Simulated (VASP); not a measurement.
# Polarisability of a molecule for 6 assorted molecules

PBE, VASP 6.6.1. Vacuum between images (Å): 13; Starting geometry: molecule relaxed first with the same functional; k mesh: 1 × 1 × 1. Cutoff, mesh and other numerical settings are chosen for each system.

| System | SMILES | EFIELD | Mean polarisability (Å³) |
|---|---|---|---|
| LiH | [LiH] | 0.05 | 4.97 |
| H₂O | O | 0.05 | ? |
| SiH₃Cl | [SiH3]Cl | 0.05 | 6.56 |
| Cu₂ | [Cu][Cu] | 0.02 | 10.80 |
| GeSe | [Ge-]#[Se+] | 0.02 | 9.09 |
| CsI | [I][Cs] | 0.02 | 12.94 |

What does the same calculation give for H₂O?

## Answer

Mean polarisability (Å³): 1.59.

## Input for LiH

INCAR.step1:
```
PREC = Accurate
ENCUT = 750
EDIFF = 1E-8
ISMEAR = 0
SIGMA = 0.01
LREAL = False
LASPH = True
ALGO = Normal
NELM = 120
LWAVE = False
LCHARG = False
GGA = PE
ISYM = 0
LDIPOL = True
IDIPOL = 1
DIPOL = 0.5 0.5 0.5
EFIELD = -0.05
```

INCAR.step2, as INCAR.step1 but for:
```
- EFIELD = -0.05
+ EFIELD = 0.05
```

INCAR.step3, as INCAR.step2 but for:
```
- IDIPOL = 1
- EFIELD = 0.05
+ IDIPOL = 2
+ EFIELD = -0.05
```

INCAR.step4, as INCAR.step3 but for:
```
- EFIELD = -0.05
+ EFIELD = 0.05
```

INCAR.step5, as INCAR.step4 but for:
```
- IDIPOL = 2
- EFIELD = 0.05
+ IDIPOL = 3
+ EFIELD = -0.05
```

INCAR.step6, as INCAR.step5 but for:
```
- EFIELD = -0.05
+ EFIELD = 0.05
```

KPOINTS:
```
Automatic mesh
0
Gamma
  1 1 1
  0 0 0
```

POSCAR:
```
LiH
1.0
   14.6100000000      0.0000000000      0.0000000000
    0.0000000000     14.6100000000      0.0000000000
    0.0000000000      0.0000000000     14.6100000000
Li H
1 1
Direct
    0.4999999994      0.4999999989      0.4449096662
    0.5000000006      0.5000000011      0.5550903338
```

Commands (each step's output is kept before the next begins):
```
cat potpaw_PBE.64/Li_sv/POTCAR potpaw_PBE.64/H/POTCAR > POTCAR
cp INCAR.step1 INCAR
mpirun -np 4 vasp_gam > vasp.out
rm WAVECAR CHG
cp INCAR.step2 INCAR
mpirun -np 4 vasp_gam > vasp.out
rm WAVECAR CHG
cp INCAR.step3 INCAR
mpirun -np 4 vasp_gam > vasp.out
rm WAVECAR CHG
cp INCAR.step4 INCAR
mpirun -np 4 vasp_gam > vasp.out
rm WAVECAR CHG
cp INCAR.step5 INCAR
mpirun -np 4 vasp_gam > vasp.out
rm WAVECAR CHG
cp INCAR.step6 INCAR
mpirun -np 4 vasp_gam > vasp.out
```

Time and hardware: 6 timed runs behind this (inputs of 2 to 5 atoms) took 3.3 to 15 min of wall time each (median 8.1 min), on 4 MPI ranks of various AMD EPYC and Intel Xeon processors. The hosts were shared, so the times are rough.
